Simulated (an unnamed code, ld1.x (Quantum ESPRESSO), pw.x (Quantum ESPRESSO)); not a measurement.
# pw.x on fcc Si: one setting changed

Potential: norm-conserving Troullier–Martins (Kleinman–Bylander form), ld1.x (Quantum ESPRESSO) 7.5, LDA (PW92); core [Ne], reference 3s2 3p2; waves: 3s (bound): rc 1.60 bohr; 3d channel at 0.05 Ry: rc 2.30 bohr; 3p (bound): rc 2.30 bohr; local part: the p channel; core correction: none.

The reference run (k-mesh 15³, cutoffs 50/200 Ry, Fermi–Dirac 0.01 Ry, mixing_beta 0.4, conv_thr 1e-9, no spin) gives 0.17 GPa at 13.850 Å³/atom, where all-electron LAPW gives 0.45 GPa. This run, with its own iteration cap, changes k-mesh points per axis to 1, a wrong or extreme entry chosen on purpose.

```
&control
  calculation='scf', prefix='x', pseudo_dir='./', outdir='./tmp', tstress=.true., disk_io='none'
/
&system
  ibrav=0, nat=1, ntyp=1, ecutwfc=50, ecutrho=200, nbnd=9,
  occupations='smearing', smearing='fd', degauss=0.01
/
&electrons
  conv_thr=1e-09, mixing_beta=0.4, electron_maxstep=70
/
ATOMIC_SPECIES
Si 1.0 Si.UPF
CELL_PARAMETERS angstrom
  0.00000000 1.90607474 1.90607474
  1.90607474 0.00000000 1.90607474
  1.90607474 1.90607474 0.00000000
ATOMIC_POSITIONS crystal
Si 0.0000 0.0000 0.0000
K_POINTS automatic
1 1 1 0 0 0
```

```bash
pw.x < Si.scf.in > Si.scf.out
```

Q: How does the run end?

A: It converges in 8 iterations; the free energy moves by +16.32 eV/atom and the pressure by +220.03 GPa. The result is not a property of the crystal.

```
Message from routine setup:
     using ibrav=0 with symmetry is DISCOURAGED, use correct ibrav instead
     lattice parameter (alat)  =       5.0939  a.u.
     unit-cell volume          =      93.4644 (a.u.)^3
     number of electrons       =         4.00
     number of Kohn-Sham states=            9
     kinetic-energy cutoff     =      50.0000  Ry
     charge density cutoff     =     200.0000  Ry
     scf convergence threshold =      1.0E-09
     Exchange-correlation= PW
     number of k points=     1  Fermi-Dirac smearing, width (Ry)=  0.0100
     iteration #  1     ecut=    50.00 Ry     beta= 0.40
     total energy              =      -6.70846981 Ry
     estimated scf accuracy    <       0.04389604 Ry
     iteration #  2     ecut=    50.00 Ry     beta= 0.40
     total energy              =      -6.70582431 Ry
     estimated scf accuracy    <       0.01294335 Ry
     iteration #  3     ecut=    50.00 Ry     beta= 0.40
     total energy              =      -6.70648570 Ry
     estimated scf accuracy    <       0.00005730 Ry
     iteration #  4     ecut=    50.00 Ry     beta= 0.40
     total energy              =      -6.70651813 Ry
     estimated scf accuracy    <       0.00002582 Ry
     iteration #  5     ecut=    50.00 Ry     beta= 0.40
     total energy              =      -6.70651767 Ry
     estimated scf accuracy    <       0.00000451 Ry
     iteration #  6     ecut=    50.00 Ry     beta= 0.40
     total energy              =      -6.70651784 Ry
     estimated scf accuracy    <       0.00000009 Ry
     iteration #  7     ecut=    50.00 Ry     beta= 0.40
     total energy              =      -6.70651785 Ry
     estimated scf accuracy    <          4.1E-09 Ry
     iteration #  8     ecut=    50.00 Ry     beta= 0.40
     the Fermi energy is    22.9170 ev
!    total energy              =      -6.70651785 Ry
     estimated scf accuracy    <          3.4E-10 Ry
     smearing contrib. (-TS)   =      -0.04361080 Ry
     The total energy is F=E-TS. E is the sum of the following terms:
     one-electron contribution =       5.93687307 Ry
     hartree contribution      =       0.12240675 Ry
     xc contribution           =      -2.53914634 Ry
     ewald contribution        =     -10.18304053 Ry
     convergence has been achieved in   8 iterations
          total   stress  (Ry/bohr**3)                   (kbar)     P=     2201.98
     Message from routine punch:
     Nothing written, as per user request (disk_io='none')
```

The run took about 0.9 s on one core of a shared server CPU.
